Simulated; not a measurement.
**GaCuSe₂, a known structure type with other elements, at an estimated volume**

```xyz
8
Lattice="0.0000 5.7972 0.0000 5.7972 0.0000 0.0000 2.8986 2.8986 -5.2799" Properties=species:S:1:pos:R:3 pbc="T T T"
Cu    0.0000    0.0000    0.0000
Cu    2.8986    5.7972   -2.6400
Ga    2.8986    2.8986    0.0000
Ga    5.7972    2.8986   -2.6400
Se    4.4639    4.3479   -3.9599
Se    1.4493    4.2320   -1.3200
Se    7.1306    7.2465   -3.9599
Se    4.3479    1.5653   -1.3200
```

Level: PBE, no spin polarisation; 420 eV; 5×5×5 Γ-centred mesh; gaussian occupations (width 0.0713 eV); the program, fixed geometry.

Problem. Describe some of the short contacts.

Solution. Ga–Se at 2.37 Å: least valence density 0.54 e/Å³ and ELF 0.52 there. Cu–Se at 2.51 Å: least valence density 0.37 e/Å³ and ELF 0.23 there. These are pseudo-fields; inside the PAW spheres they differ from the all-electron ones.

Problem. Metal or insulator? Give the gap.

Solution. The gap is 0.36 eV, direct at the points sampled. A semilocal functional usually gives too small a gap.

Problem. Give the Bader charges.

Solution. Bader charges in e: Ga +1.00, Cu +0.37, Se -0.69. In the mean Ga gives up most and Se takes most.

Problem. What is the character of the valence top and the conduction bottom?

Solution. Within 0.7 eV of the edges, the states project mainly on Cu d (53 %) and Se p (41 %) below the gap and on Ga s (26 %), Se p (24 %) and Cu s (24 %) above it.

Problem. Is it stable against the elements?

Solution. -0.42 eV an atom against the elements' usual phases (free molecules for gases, crystals otherwise, with no correction for O₂ or N₂), so it is bound against them; other compounds may still compete. Relaxing would lower it.

Origin: a known structure type with other elements, at an estimated volume, so it need not be a known compound.

Run time: the run behind this (8 atoms in its input) took 93 s (wall time) on one thread (processor not recorded). The program was a development build.
